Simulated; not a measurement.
All numbers below come from DFT PBE, scalar-relativistic, plane waves, PAW. All cells share a 420 eV cutoff and Γ-centred k meshes spaced at most about 0.3 Å⁻¹ (about 0.25 or finer for metals, 2π included). No spin polarisation.

Temperature and zero-point effects are left out.

Two relaxed structures of Mg2GeN2:

A.

```cif
data_structure
_symmetry_space_group_name_H-M 'I4/mmm'
_symmetry_Int_Tables_number 139
_cell_length_a 3.1069
_cell_length_b 3.1069
_cell_length_c 12.3983
_cell_angle_alpha 90.000
_cell_angle_beta 90.000
_cell_angle_gamma 90.000
_cell_volume 119.68
loop_
_atom_site_label
_atom_site_type_symbol
_atom_site_symmetry_multiplicity
_atom_site_Wyckoff_symbol
_atom_site_fract_x
_atom_site_fract_y
_atom_site_fract_z
_atom_site_occupancy
Mg1 Mg 4 e 0.00000 0.00000 0.33258 1
Ge1 Ge 2 a 0.00000 0.00000 0.00000 1
N1 N 4 e 0.00000 0.00000 0.15374 1
```

B.

```cif
data_structure
_symmetry_space_group_name_H-M 'C2/c'
_symmetry_Int_Tables_number 15
_cell_length_a 9.0551
_cell_length_b 5.1501
_cell_length_c 5.6194
_cell_angle_alpha 90.000
_cell_angle_beta 100.393
_cell_angle_gamma 90.000
_cell_volume 257.76
loop_
_atom_site_label
_atom_site_type_symbol
_atom_site_symmetry_multiplicity
_atom_site_Wyckoff_symbol
_atom_site_fract_x
_atom_site_fract_y
_atom_site_fract_z
_atom_site_occupancy
Mg1 Mg 8 f 0.81486 0.68598 0.76475 1
Ge1 Ge 4 e 0.00000 0.16590 0.75000 1
N1 N 8 f 0.65415 0.51244 0.47277 1
```

Question: Which form is favoured at zero pressure, and by what margin per atom?

Answer: A is lower, by 93 meV/atom. A has space group I4/mmm (No. 139), 12.0 Å³/atom and no gap on its mesh; B has space group C2/c (No. 15), 12.9 Å³/atom and a gap of 0.88 eV. Counting N atoms around Ge and Mg (those within 1.25 times the shortest such distance or 1.15 times the sum of covalent radii, 1.27 where that leaves under three; a plus sign parts nearer from farther groups), A has Mg 5, Ge 2 and B has Mg 4, Ge 2+2. The denser one is the lower, and pressure would at first widen the difference. In A, Mg has 5 N at 2.20–2.22 Å; Ge is surrounded by 2 N at 1.91 Å; N is surrounded by 1 Ge at 1.91 Å and 5 Mg at 2.20–2.22 Å. In B, around Mg lie 4 N at 2.10–2.27 Å, 2 Mg at 2.82 Å and 2 Ge at 2.84–3.00 Å; Ge has 2 N at 1.93 Å, 2 N at 2.41 Å and 4 Mg at 2.84–3.00 Å; N is surrounded by 1 Ge at 1.93 Å, 4 Mg at 2.10–2.27 Å and 1 Ge at 2.41 Å. Both come from invented guesses. The lowest form computed isn't among them: it has space group R3m (No. 160), 13.0 Å³/atom and lies 60 meV/atom below the best shown.

Kohn–Sham gaps at this level usually fall short of measured ones. The zero gap of I4/mmm may come from the functional, which often closes small gaps. Cells relaxed within their symmetry can be saddle points. Some candidate types were left out of the draw beforehand, so a known form may be missing.
